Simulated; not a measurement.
**B started on a Si site next to a N vacancy in β-Si3N4, 41 atoms, charge +1 (first site at 0.232, 0.406, 0.417 in fractions of the cell)**

All numbers come from an electronic-structure code (PAW, plane waves, no spin–orbit coupling) at the single k point (¼, ¼, ¼) without its symmetry partners. The atoms were relaxed with PBEsol in a fixed cell; other functionals are single points on those atoms unless said otherwise. The valence top and gap of the host come from its small cell on a dense mesh, with the band extrema sought between the mesh points, lined up by the mean potential, PBEsol gap 4.19 eV, HSE06 gap 5.76 eV. The charge correction uses an assumed dielectric constant of 8.

Cell: a = 7.625 Å, b = 7.625 Å, c = 8.731 Å, α = 90.00°, β = 90.00°, γ = 120.00°.

Nearest atoms after relaxation, from the placed atom (for vacancies from the middle of the vacant sites): N at 1.48 Å, N at 1.51 Å, N at 1.51 Å, Si at 2.80 Å, Si at 2.80 Å, Si at 2.85 Å, Si at 2.85 Å, Si at 2.91 Å.

Chemical potentials μ are those of reference phases of the elements at zero temperature by the same functional (the usual solids, diamond for C, grey Sn, and the molecules H2, N2, O2, F2, Cl2, Br2 and S8).

```csv
functional,E(defect) − E(host) − Σ nμ + q·E_VBM (eV),monopole (eV),alignment (eV),formation energy at E_F = VBM (eV),moment (μB),"wall time, shared host"
PBEsol,4.32,0.33,-0.21,4.44,1.0,34 s on NVIDIA H100 (relaxation)
HSE06,3.66,0.33,-0.18,3.81,1.0,40 s on NVIDIA H100
```

HSE06 one-electron levels near the gap (the ten most localised at most), from the host's valence top, not corrected for the charge's images:

| level (eV) | spin | filling | atoms sharing it | element of the atom with most weight |
| --- | --- | --- | --- | --- |
| 0.08 | up | 1.00 | 8.0 | Si |
| 2.22 | down | 0.00 | 6.5 | Si |
| 3.85 | up | 0.00 | 5.5 | Si |
| 4.86 | down | 0.00 | 6.6 | Si |
| 5.59 | up | 0.00 | 10.0 | B |
| 5.64 | down | 0.00 | 10.4 | B |

All elements are taken at their own reference at once; growth conditions shift these energies, within the limits that competing phases set.

One k point and a cell of this size can leave errors of several tenths of an eV in such numbers.
